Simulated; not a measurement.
Computed with DFT PBE, scalar-relativistic, plane waves, PAW. Settings: cutoff 420 eV, Γ-centred meshes spaced at most about 0.3 Å⁻¹ (2π included), Gaussian smearing. No spin polarisation.

Temperature and zero-point effects are left out.

Two relaxed structures of HfZr2S6:

A.

```
CELL_PARAMETERS angstrom
6.36372 0.00000 0.00000
-3.18186 5.51115 0.00000
0.00000 0.00000 6.77641
ATOMIC_POSITIONS crystal
Zr 0.66667 0.33333 0.00000
Zr 0.33333 0.66667 0.00000
Hf 0.00000 0.00000 0.00000
S 0.33102 0.33102 0.78636
S 0.00000 0.66898 0.78636
S 0.66898 0.00000 0.78636
S 0.00000 0.33102 0.21364
S 0.66898 0.66898 0.21364
S 0.33102 0.00000 0.21364
```

B.

```
CELL_PARAMETERS angstrom
3.18188 1.83706 6.77584
-3.18188 1.83706 6.77584
0.00000 -3.67412 6.77584
ATOMIC_POSITIONS crystal
Zr 0.83334 0.83334 0.83334
Zr 0.16666 0.16666 0.16666
Hf 0.50000 0.50000 0.50000
S 0.24020 0.57121 0.90225
S 0.90225 0.24020 0.57121
S 0.57121 0.90225 0.24020
S 0.42879 0.09775 0.75980
S 0.09775 0.75980 0.42879
S 0.75980 0.42879 0.09775
```

Question: Which arrangement of the elements on these sites is preferred, and by what margin?

Answer: They are level within the accuracy (under 1 meV/atom apart). The two share one framework of sites and differ in which element sits where. A has Zr and Hf ordered on cadmium iodide sites, space group P-31m (No. 162), 26.4 Å³/atom and a gap of 1.16 eV on its mesh; B has Zr and Hf ordered on cadmium iodide sites, space group R-3 (No. 148), 26.4 Å³/atom and a gap of 1.16 eV. Counting S atoms around Hf and Zr (those within 1.25 times the shortest such distance or 1.15 times the sum of covalent radii), A and B both have Hf 6, Zr 6. Both come from invented guesses. Shaken at random and relaxed again, B came back.

Weakly bound directions are ill-defined at this level, which has no dispersion term (P-31m, R-3), and this can change margins and order among such cells. These runs have no spin–orbit coupling, which can matter for Hf. Kohn–Sham gaps at this level usually fall short of measured ones. Cells without such a test can be saddle points.
